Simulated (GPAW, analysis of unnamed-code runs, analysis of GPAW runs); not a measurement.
## S on a Se site in ZnSe: local vibrational mode, PBEsol (GPAW)

Aim: the local vibrational mode of the S on a Se site in ZnSe, to be set beside the measurement. Set-up: PBEsol, plane waves 500 eV, 32-site cell, PBEsol lattice, k: 2x2x2 shifted. The model is a cell of 32 host atoms with 1 Se taken out and 1 S put in. The frequencies come from force constants among the defect atom and its neighbours, with the masses of the isotopes named. A local or semilocal functional is the cheapest first rung.

Measured beforehand: Threefold local mode of S: 297 cm⁻¹, by Infrared reflectivity with Kramers-Kronig analysis (ZnSe with ~1% S) (“Optical Studies of Lattice Vibration in II-VI Semiconducting Compounds”, 1968, M. Balkanski). The runs below try to reproduce this.

Method: GPAW plane-wave PAW DFT, PBEsol; relaxation of all atoms of a defect supercell, in GPAW 26.7.0.

## Step 1: Set-up

The cell holds 32 atoms: 16 Zn, 15 Se and 1 S. Cell: a = 9.757 Å, b = 9.757 Å, c = 9.757 Å, α = 109.5°, β = 109.5°, γ = 109.5°. It derives from ZnSe (space group F-43m). Nearest the centre at fractional (0.500, 0.750, 0.500): S28 at 0.00 Å, Zn12 at 2.44 Å, Zn16 at 2.44 Å, Zn7 at 2.44 Å, Zn9 at 2.44 Å, Se21 at 3.98 Å, Se30 at 3.98 Å, Se25 at 3.98 Å.

The host's primitive cell comes from a first run (GPAW plane-wave PAW DFT, PBEsol; relaxation of cell and atoms of a defect-free cell): vectors of 3.983, 3.983 and 3.983 Å. That is 22.34 Å³ an atom, 1.8 % under the diffraction cell's volume. The supercell is built on it.

## Step 2: Relaxation, charge 0

Every later number rests on the structure around the defect, so the atoms are relaxed at the host's lattice first.

Input file run.py:

```python
import numpy as np
from ase.io import read, write
from ase.parallel import parprint, world
from gpaw import GPAW, PW
from gpaw import setup_paths
from ase.optimize import BFGS

setup_paths.insert(0, '.')
atoms = read('POSCAR')
calc = GPAW(mode=PW(500),
            xc='PBEsol',
            kpts={'size': (2, 2, 2), 'gamma': False},
            occupations={'name': 'fermi-dirac', 'width': 0.01},
            nbands=152,
            convergence={'density': 1e-05, 'forces': 0.001},
            maxiter=150,
            symmetry={'point_group': False},
            txt='gpaw.txt')
atoms.calc = calc
opt = BFGS(atoms, trajectory='relax.traj', logfile='-')
done = opt.run(fmax=0.01, steps=80)
parprint('Converged:', done)
energy = atoms.get_potential_energy()
forces = atoms.get_forces()
parprint(f'Energy: {energy:.6f} eV, largest force {np.linalg.norm(forces, axis=1).max():.4f} eV/A')
calc.write('gs.gpw')
write('final.xyz', atoms)
for s in range(calc.get_number_of_spins()):
    parprint('Levels (eV), spin', s, calc.get_eigenvalues(kpt=0, spin=s)[-16:].round(3))
```

Input file POSCAR:

```
Zn Se S  Se
 1.0000000000000000
    -5.6329500685401630    5.6329500685401639   -5.6329500685401639
     5.6329500685401639    5.6329500685401639    5.6329500685401639
     5.6329500685401639   -5.6329500685401630   -5.6329500685401630
 Zn  Se  S   Se 
  16  11   1   4
Direct
  0.0000000000000000  0.0000000000000000 -0.0000000000000000
  0.0000000000000001  0.2500000000000000  0.7500000000000000
 -0.0000000000000000  0.4999999999999999  0.4999999999999999
 -0.0000000000000000  0.7500000000000000  0.2499999999999999
  0.2500000000000001 -0.0000000000000000  0.7500000000000000
  0.2500000000000000  0.2500000000000000  0.5000000000000000
  0.2500000000000000  0.5000000000000000  0.2500000000000000
  0.2500000000000000  0.7500000000000000 -0.0000000000000000
  0.4999999999999999  0.0000000000000000  0.4999999999999999
  0.5000000000000000  0.2500000000000000  0.2500000000000000
  0.5000000000000000  0.5000000000000000 -0.0000000000000000
  0.5000000000000001  0.7500000000000000  0.7500000000000000
  0.7500000000000000 -0.0000000000000000  0.2499999999999999
  0.7500000000000000  0.2500000000000000 -0.0000000000000000
  0.7500000000000001  0.4999999999999999  0.7500000000000000
  0.7500000000000000  0.7500000000000000  0.4999999999999999
  0.0000000000000001 -0.0000000002494472  0.7500000000000000
 -0.0000000000000000  0.2499999997505528  0.4999999999999999
 -0.0000000000000001  0.4999999997505529  0.2500000000000000
 -0.0000000000000000  0.7499999997505529 -0.0000000000000000
  0.2500000000000000 -0.0000000002494471  0.5000000000000000
  0.2500000000000000  0.2499999997505529  0.2500000000000000
  0.2500000000000001  0.4999999997505528 -0.0000000000000001
  0.2500000000000002  0.7499999997505529  0.7500000000000000
  0.5000000000000000 -0.0000000002494471  0.2500000000000000
  0.5000000000000000  0.2499999997505528 -0.0000000000000000
  0.5000000000000002  0.4999999997505528  0.7500000000000000
  0.5000000000000001  0.7499999997505529  0.5000000000000000
  0.7500000000000000 -0.0000000002494472 -0.0000000000000001
  0.7500000000000003  0.2499999997505528  0.7500000000000000
  0.7499999999999998  0.4999999997505528  0.4999999999999999
  0.7500000000000000  0.7499999997505529  0.2499999999999999
```

Started as:

```
gpaw-setup -f PBEsol S Se Zn
OMP_NUM_THREADS=1 mpirun -n 4 gpaw python run.py > stdout
```

Log:

```text
__  _  _
 | _ |_)|_||  |
 |__||  | ||/\| - 26.7.0

Input parameters:
  mode=PW(ecut=500.0),
  convergence={'density': 1e-05, 'forces': 0.001},
  kpts=MonkhorstPack(size=(2, 2, 2), gamma=False),
  maxiter=150,
  nbands=152,
  occupations=Occupations(name='fermi-dirac', width=0.01),
  symmetry=Symmetry(point_group=False),
  xc=XC(name='PBEsol')

Diagonalizing LCAO Hamiltonian
Converting LCAO to pw mode

                                 Se
                              Zn

                                    Zn
                          Se
                       Zn       Se
                            SZn
                   Se            S
                Zn  Zn        Zn  Zn
                         Se            Se
                      Zn            Zn
            Se            Se  Se
                           Zn
               ZnSe          Zn SZn
                       Se
                    Zn
                         Se Se
                          Zn

Atoms  # Å, Bohr magnetons
|    | symbol |         x |         y |         z |    initial magnetic moments |
|----|--------|-----------|-----------|-----------|-----------------------------|
|  0 |     Zn |  0.000000 |  0.000000 |  0.000000 | ( 0.0000,  0.0000,  0.0000) |
|  1 |     Zn |  5.632950 | -2.816475 | -2.816475 | ( 0.0000,  0.0000,  0.0000) |
|  2 |     Zn |  5.632950 |  0.000000 |  0.000000 | ( 0.0000,  0.0000,  0.0000) |
|  3 |     Zn |  5.632950 |  2.816475 |  2.816475 | ( 0.0000,  0.0000,  0.0000) |
|  4 |     Zn |  2.816475 | -2.816475 | -5.632950 | ( 0.0000,  0.0000,  0.0000) |
|  5 |     Zn |  2.816475 |  0.000000 | -2.816475 | ( 0.0000,  0.0000,  0.0000) |
|  6 |     Zn |  2.816475 |  2.816475 |  0.000000 | ( 0.0000,  0.0000,  0.0000) |
|  7 |     Zn |  2.816475 |  5.632950 |  2.816475 | ( 0.0000,  0.0000,  0.0000) |
|  8 |     Zn |  0.000000 |  0.000000 | -5.632950 | ( 0.0000,  0.0000,  0.0000) |
|  9 |     Zn |  0.000000 |  2.816475 | -2.816475 | ( 0.0000,  0.0000,  0.0000) |
| 10 |     Zn |  0.000000 |  5.632950 |  0.000000 | ( 0.0000,  0.0000,  0.0000) |
| 11 |     Zn |  5.632950 |  2.816475 | -2.816475 | ( 0.0000,  0.0000,  0.0000) |
| 12 |     Zn | -2.816475 |  2.816475 | -5.632950 | ( 0.0000,  0.0000,  0.0000) |
| 13 |     Zn | -2.816475 |  5.632950 | -2.816475 | ( 0.0000,  0.0000,  0.0000) |
| 14 |     Zn |  2.816475 |  2.816475 | -5.632950 | ( 0.0000,  0.0000,  0.0000) |
| 15 |     Zn |  2.816475 |  5.632950 | -2.816475 | ( 0.0000,  0.0000,  0.0000) |
| 16 |     Se |  4.224713 | -4.224713 | -4.224713 | ( 0.0000,  0.0000,  0.0000) |
| 17 |     Se |  4.224713 | -1.408238 | -1.408238 | ( 0.0000,  0.0000,  0.0000) |
| 18 |     Se |  4.224713 |  1.408238 |  1.408238 | ( 0.0000,  0.0000,  0.0000) |
| 19 |     Se |  4.224713 |  4.224713 |  4.224713 | ( 0.0000,  0.0000,  0.0000) |
| 20 |     Se |  1.408238 | -1.408238 | -4.224713 | ( 0.0000,  0.0000,  0.0000) |
| 21 |     Se |  1.408238 |  1.408238 | -1.408238 | ( 0.0000,  0.0000,  0.0000) |
| 22 |     Se |  1.408238 |  4.224713 |  1.408238 | ( 0.0000,  0.0000,  0.0000) |
| 23 |     Se |  7.041188 |  1.408238 | -1.408238 | ( 0.0000,  0.0000,  0.0000) |
| 24 |     Se | -1.408238 |  1.408238 | -4.224713 | ( 0.0000,  0.0000,  0.0000) |
| 25 |     Se | -1.408238 |  4.224713 | -1.408238 | ( 0.0000,  0.0000,  0.0000) |
| 26 |     Se |  4.224713 |  1.408238 | -4.224713 | ( 0.0000,  0.0000,  0.0000) |
| 27 |      S |  4.224713 |  4.224713 | -1.408238 | ( 0.0000,  0.0000,  0.0000) |
| 28 |     Se | -4.224713 |  4.224713 | -4.224713 | ( 0.0000,  0.0000,  0.0000) |
| 29 |     Se |  1.408238 |  1.408238 | -7.041188 | ( 0.0000,  0.0000,  0.0000) |
| 30 |     Se |  1.408238 |  4.224713 | -4.224713 | ( 0.0000,  0.0000,  0.0000) |
| 31 |     Se |  1.408238 |  7.041188 | -1.408238 | ( 0.0000,  0.0000,  0.0000) |

Unit cell  # Å
| periodic |         x |         y |         z |  lengths |     angles |
|----------|-----------|-----------|-----------|----------|------------|
|      yes | -5.632950 |  5.632950 | -5.632950 | 9.756556 | 109.471221 |
|      yes |  5.632950 |  5.632950 |  5.632950 | 9.756556 | 109.471221 |
|      yes |  5.632950 | -5.632950 | -5.632950 | 9.756556 | 109.471221 |

Number of symmetries: 1
Symmetry operations  # r_c * U_cc + t_c -> r_c
|   | kind |            matrix            |
|---|------|------------------------------|
| 0 |  E   |  1, 0, 0,  0, 1, 0,  0, 0, 1 |

BZ-sampling:
  Number of BZ points: 8
  Number of IBZ points: 4

  Monkhorst-Pack size: [2, 2, 2]
  Monkhorst-Pack shift: [0, 0, 0]

K-points  # in reciprocal-cell coordinates
|   |                                coordinates |     weight |
|---|--------------------------------------------|------------|
| 0 | (  0.25000000,  -0.25000000,  -0.25000000) | 0.25000000 |
| 1 | (  0.25000000,  -0.25000000,   0.25000000) | 0.25000000 |
| 2 | (  0.25000000,   0.25000000,  -0.25000000) | 0.25000000 |
| 3 | (  0.25000000,   0.25000000,   0.25000000) | 0.25000000 |

Plane wave coefficients: 18145
Cutoff: 500.0 eV

Spin-components: 1 (collinear spins)
Bands:           152
Projectors:      176
Spin-degeneracy: 2
Datatype:        complex128

Density:
  Valence electrons: 288.0
  Components: 1
  Grid points: [54 54 54]
  Charge: 0.0  # |e|

Potential:
  Grid points: [54 54 54]

species:
  Zn:
    name:    Zinc
    Z:       30.0
    valence: 12
    core:    18
    charge:  0.0  # [|e|]
    compensation charges:
      type: gauss
      rc: 0.37  # [Å]
      lmax: 2
    cutoffs:
      filter: 2.14  # [Å]
      core: 2.28  # [Å]
    projectors
    | kind |    occ | energy [eV] | rcut [Å] |
    |------|--------|-------------|----------|
    |   4s |  2.000 |      -5.996 |    1.286 |
    |   4p |  0.000 |      -1.076 |    1.270 |
    |   3d | 10.000 |     -10.170 |    1.180 |
    |    s |        |      21.215 |    1.286 |
    |    p |        |      26.135 |    1.270 |
    |    d |        |      17.041 |    1.180 |

    Using partial waves for Zn as LCAO basis

  Se:
    name:    Selenium
    Z:       34.0
    valence: 6
    core:    28
    charge:  0.0  # [|e|]
    compensation charges:
      type: gauss
      rc: 0.27  # [Å]
      lmax: 2
    cutoffs:
      filter: 1.77  # [Å]
      core: 2.67  # [Å]
    projectors
    | kind |    occ | energy [eV] | rcut [Å] |
    |------|--------|-------------|----------|
    |   4s |  2.000 |     -17.281 |    0.847 |
    |   4p |  4.000 |      -6.511 |    1.005 |
    |    s |        |       9.930 |    0.847 |
    |    p |        |      20.700 |    1.005 |
    |    d |        |       0.000 |    0.847 |

    Using partial waves for Se as LCAO basis

  S:
[...]
Unit cell  # Å
| periodic |         x |         y |         z |  lengths |     angles |
|----------|-----------|-----------|-----------|----------|------------|
|      yes | -5.632950 |  5.632950 | -5.632950 | 9.756556 | 109.471221 |
|      yes |  5.632950 |  5.632950 |  5.632950 | 9.756556 | 109.471221 |
|      yes |  5.632950 | -5.632950 | -5.632950 | 9.756556 | 109.471221 |

Initialization done in: 2.389 s

convergence criteria:
- Maximum integral of absolute [dens]ity change: 1e-05 electrons / valence electron
- Maximum change in the atomic [forces] across last 2 cycles: 0.001 eV/Ang OR
Maximum error relative to the maximum force is below inf
- Maximum [total energy] change in last 3 cyles: 0.0005 eV / valence electron
- Maximum integral of absolute [eigenst]ate change: 4e-08 eV^2 / valence electron
maximum number of iterations: 150

SCF iterations
|iter     | |      energy | eigst |  dens |force |
|---------|-|-------------|-------|-------|------|
|iter:   1| | -110.260264c| -4.23 |       |      |
[...]
|iter:   3| | -110.260248c| -4.75 | -4.22 |      |
|iter:   4| | -110.260246c| -5.52 | -4.54 |      |
|iter:   5| | -110.260246c| -6.35 | -4.88 |      |
|iter:   6| | -110.260246c| -7.21 | -5.26c|      |
|iter:   7| | -110.260246c| -7.91c| -5.61c|-2.17 |
|iter:   8| | -110.260246c| -7.84c| -5.97c|-3.59c|

Converged in 8 steps
SCF loop duration: 71.144 s (8.893 s/step)
Energy contributions relative to reference atoms: (reference = -1782879.103166)

Energy contributions:
  Kinetic:         168.699002
  Coulomb:        -142.504105
  Zero:             -0.804168
  External:          0.000000
  Xc:             -135.650976
  Entropy:          -0.000000
  Spinorbit:         0.000000
  ----------------------------
  Free energy:    -110.260246
  Extrapolated:   -110.260246

dipole moment: (102.393312, 102.393312, 102.392713)  # |e|*Ang

Fermi level: 4.827
Eigenvalues  # (at kpt = [0.250, -0.250, -0.250])
| band index |      eig [eV] | occ [0-2] |
|------------|---------------|-----------|
[...]
|        ... |               |           |
[...]
Gap: 3.101 eV
Transition (v -> c):
  (s=0, k=1, n=143, [0.25, -0.25, 0.25]) -> (s=0, k=3, n=144, [0.25, 0.25, 0.25])
Direct/indirect transitions are different
Direct gap: 3.116 eV
Transition at: (s=0, k=3, n=143, [0.25, 0.25, 0.25])

Forces  # eV/Ang
|        x |        y |        z |
|----------|----------|----------|
[...]
Se
                               Zn

                                    Zn
                          Se
                        Zn      Se
                            SZn
                   Se            S
                 Zn Zn         Zn Zn
                         Se            Se
                      Zn            Zn
            Se            Se  Se
                           Zn   Se
               Zn Se         Zn  Zn
                       Se
                    Zn
                        Se  Se
                          Zn

Atoms  # Å, Bohr magnetons
|    | symbol |         x |         y |         z |    initial magnetic moments |
|----|--------|-----------|-----------|-----------|-----------------------------|
[...]
|  8 |     Zn | -0.052629 | -0.052629 | -5.685580 | ( 0.0000,  0.0000,  0.0000) |
|  9 |     Zn |  0.002841 |  2.810455 | -2.822495 | ( 0.0000,  0.0000,  0.0000) |
| 10 |     Zn |  0.002841 |  5.638970 |  0.006019 | ( 0.0000,  0.0000,  0.0000) |
| 11 |     Zn |  5.580320 |  2.869104 | -2.763846 | ( 0.0000,  0.0000,  0.0000) |
| 12 |     Zn | -2.822495 |  2.813635 | -5.626930 | ( 0.0000,  0.0000,  0.0000) |
| 13 |     Zn | -2.819315 |  5.638970 | -2.822495 | ( 0.0000,  0.0000,  0.0000) |
| 14 |     Zn |  2.810455 |  2.810455 | -5.630110 | ( 0.0000,  0.0000,  0.0000) |
| 15 |     Zn |  2.869104 |  5.580320 | -2.763846 | ( 0.0000,  0.0000,  0.0000) |
[...]
| 23 |     Se |  7.026666 |  1.422760 | -1.413140 | ( 0.0000,  0.0000,  0.0000) |
| 24 |     Se | -1.403336 |  1.393715 | -4.239235 | ( 0.0000,  0.0000,  0.0000) |
| 25 |     Se | -1.408237 |  4.224713 | -1.408237 | ( 0.0000,  0.0000,  0.0000) |
| 26 |     Se |  4.229615 |  1.422759 | -4.210191 | ( 0.0000,  0.0000,  0.0000) |
| 27 |      S |  4.224712 |  4.224712 | -1.408238 | ( 0.0000,  0.0000,  0.0000) |
| 28 |     Se | -4.239235 |  4.219810 | -4.210190 | ( 0.0000,  0.0000,  0.0000) |
| 29 |     Se |  1.393715 |  1.393715 | -7.036286 | ( 0.0000,  0.0000,  0.0000) |
| 30 |     Se |  1.422759 |  4.229615 | -4.210191 | ( 0.0000,  0.0000,  0.0000) |
| 31 |     Se |  1.422760 |  7.026666 | -1.413140 | ( 0.0000,  0.0000,  0.0000) |

Unit cell  # Å
| periodic |         x |         y |         z |  lengths |     angles |
|----------|-----------|-----------|-----------|----------|------------|
|      yes | -5.632950 |  5.632950 | -5.632950 | 9.756556 | 109.471221 |
|      yes |  5.632950 |  5.632950 |  5.632950 | 9.756556 | 109.471221 |
|      yes |  5.632950 | -5.632950 | -5.632950 | 9.756556 | 109.471221 |

Initialization done in: 2.412 s

convergence criteria:
- Maximum integral of absolute [dens]ity change: 1e-05 electrons / valence electron
- Maximum change in the atomic [forces] across last 2 cycles: 0.001 eV/Ang OR
Maximum error relative to the maximum force is below inf
- Maximum [total energy] change in last 3 cyles: 0.0005 eV / valence electron
- Maximum integral of absolute [eigenst]ate change: 4e-08 eV^2 / valence electron
maximum number of iterations: 150

SCF iterations
|iter     | |      energy | eigst |  dens |force |
|---------|-|-------------|-------|-------|------|
|iter:   1| | -110.260397c| -3.87 |       |      |
|iter:   2| | -110.260393c| -4.83 | -3.89 |      |
|iter:   3| | -110.260349c| -4.78 | -3.93 |      |
|iter:   4| | -110.260348c| -5.38 | -4.42 |      |
|iter:   5| | -110.260348c| -6.09 | -4.66 |      |
|iter:   6| | -110.260348c| -6.33 | -4.97 |      |
|iter:   7| | -110.260348c| -7.58c| -5.37c|-2.12 |
|iter:   8| | -110.260348c| -7.25 | -5.65c|      |
|iter:   9| | -110.260348c| -7.82c| -5.46c|-3.43c|

Converged in 9 steps
SCF loop duration: 80.378 s (8.931 s/step)
Energy contributions relative to reference atoms: (reference = -1782879.103166)

Energy contributions:
  Kinetic:         168.693180
  Coulomb:        -142.499166
  Zero:             -0.804187
  External:          0.000000
  Xc:             -135.650176
  Entropy:          -0.000000
  Spinorbit:         0.000000
  ----------------------------
  Free energy:    -110.260348
  Extrapolated:   -110.260348

dipole moment: (102.407772, 102.407772, 19.448824)  # |e|*Ang

Fermi level: 4.827
Eigenvalues  # (at kpt = [0.250, -0.250, -0.250])
| band index |      eig [eV] | occ [0-2] |
|------------|---------------|-----------|
[...]
|        ... |               |           |
[...]
|        144 |         6.546 |     0.000 |
|        145 |         6.944 |     0.000 |
|        146 |         7.148 |     0.000 |
|        147 |         7.218 |     0.000 |
|        148 |         7.218 |     0.000 |
|        149 |         7.219 |     0.000 |
|        150 |         7.537 |     0.000 |
|        151 |         7.750 |     0.000 |

Gap: 3.100 eV
Transition (v -> c):
  (s=0, k=0, n=143, [0.25, -0.25, -0.25]) -> (s=0, k=3, n=144, [0.25, 0.25, 0.25])
Direct/indirect transitions are different
Direct gap: 3.115 eV
Transition at: (s=0, k=3, n=143, [0.25, 0.25, 0.25])

Forces  # eV/Ang
|        x |        y |        z |
|----------|----------|----------|
[...]
| -0.00436 | -0.00148 | -0.00148 |  # Se  24
|  0.00001 |  0.00001 |  0.00001 |  # Se  25
| -0.00436 |  0.00148 |  0.00148 |  # Se  26
|  0.00001 |  0.00001 |  0.00001 |  # S   27
| -0.00148 |  0.00436 |  0.00148 |  # Se  28
| -0.00148 | -0.00148 | -0.00436 |  # Se  29
|  0.00148 | -0.00436 |  0.00148 |  # Se  30
|  0.00148 | -0.00148 |  0.00436 |  # Se  31

# Writing to gs.gpw (mode='')
```

Run time: 18 min. Hardware: 4 MPI ranks of Arm Neoverse V2, shared host; peak memory 2.7 GiB; 74 min of CPU time.

Step by step:

| step | energy less that of the first step (eV) |
| --- | --- |
| 0 | 0.0000 |
| 1 | -0.0167 |
| 2 | -0.0952 |
| 3 | -0.0988 |
| 4 | -0.1021 |
| 5 | -0.1069 |
| 6 | -0.1078 |
| 7 | -0.1080 |
| 8 | -0.1081 |
| 9 | -0.1082 |

The atoms that moved most (Å):

| atom | dx | dy | dz | length |
| --- | --- | --- | --- | --- |
| Zn7 | 0.053 | 0.053 | -0.053 | 0.091 |
| Zn12 | -0.053 | 0.053 | 0.053 | 0.091 |
| Zn16 | 0.053 | -0.053 | 0.053 | 0.091 |
| Zn9 | -0.053 | -0.053 | -0.053 | 0.091 |
| Se29 | -0.015 | -0.005 | 0.015 | 0.021 |
| Se17 | -0.005 | -0.015 | 0.015 | 0.021 |
| Se30 | -0.015 | -0.015 | 0.005 | 0.021 |
| Se19 | -0.005 | 0.015 | -0.015 | 0.021 |

Final coordinates:

```xyz
32
Lattice="-5.6330 5.6330 -5.6330 5.6330 5.6330 5.6330 5.6330 -5.6330 -5.6330" Properties=species:S:1:pos:R:3 pbc="T T T"
Zn    0.0060    0.0060    0.0028
Zn    5.6390   -2.8193   -2.8225
Zn    5.6390    0.0028    0.0060
Zn    5.6390    2.8105    2.8136
Zn    2.8136   -2.8225   -5.6269
Zn    2.8105    0.0028   -2.8225
Zn    2.8691    2.8691   -0.0526
Zn    2.8105    5.6390    2.8136
Zn   -0.0526   -0.0526   -5.6856
Zn    0.0028    2.8105   -2.8225
Zn    0.0028    5.6390    0.0060
Zn    5.5803    2.8691   -2.7638
Zn   -2.8225    2.8136   -5.6269
Zn   -2.8193    5.6390   -2.8225
Zn    2.8105    2.8105   -5.6301
Zn    2.8691    5.5803   -2.7638
Se    4.2198   -4.2392   -4.2102
Se    4.2247   -1.4082   -1.4082
Se    4.2198    1.4228    1.3937
Se    4.2247    4.2247    4.2247
Se    1.3937   -1.4033   -4.2392
Se    1.4228    1.4228   -1.4033
Se    1.4228    4.2198    1.3937
Se    7.0267    1.4228   -1.4131
Se   -1.4033    1.3937   -4.2392
Se   -1.4082    4.2247   -1.4082
Se    4.2296    1.4228   -4.2102
S     4.2247    4.2247   -1.4082
Se   -4.2392    4.2198   -4.2102
Se    1.3937    1.3937   -7.0363
Se    1.4228    4.2296   -4.2102
Se    1.4228    7.0267   -1.4131
```

Neighbours of S28 at the end:

| atom | distance (Å) |
| --- | --- |
| Zn7 | 2.348 |
| Zn12 | 2.348 |
| Zn16 | 2.348 |
| Zn9 | 2.348 |
| Se27 | 3.963 |
| Se31 | 3.963 |
| Se22 | 3.963 |
| Se17 | 3.963 |
| Se29 | 3.963 |
| Se19 | 3.963 |
| Se23 | 3.963 |
| Se24 | 3.963 |
| Se32 | 3.963 |
| Se30 | 3.963 |
| Se25 | 3.963 |
| Se21 | 3.963 |

From the first step to the last the energy fell by 0.108 eV, and the largest move was 0.09 Å (Zn7 and 3 other atoms alike).

[end of part 1 of 2]

[Logs are printed without paths, hosts, clocks, repeated set-up lines and the standing remarks that a program may print on its own settings, such as how far it seeks lower states.]

[Hosts, paths, dates, database ids (printed as entryN), source tags and the programs' standing remarks are cut or masked in the printed files.]

[For some hosts the program warned that the k-mesh of the response run may be too coarse for force constants and the static dielectric constant; such warnings are not shown here.]
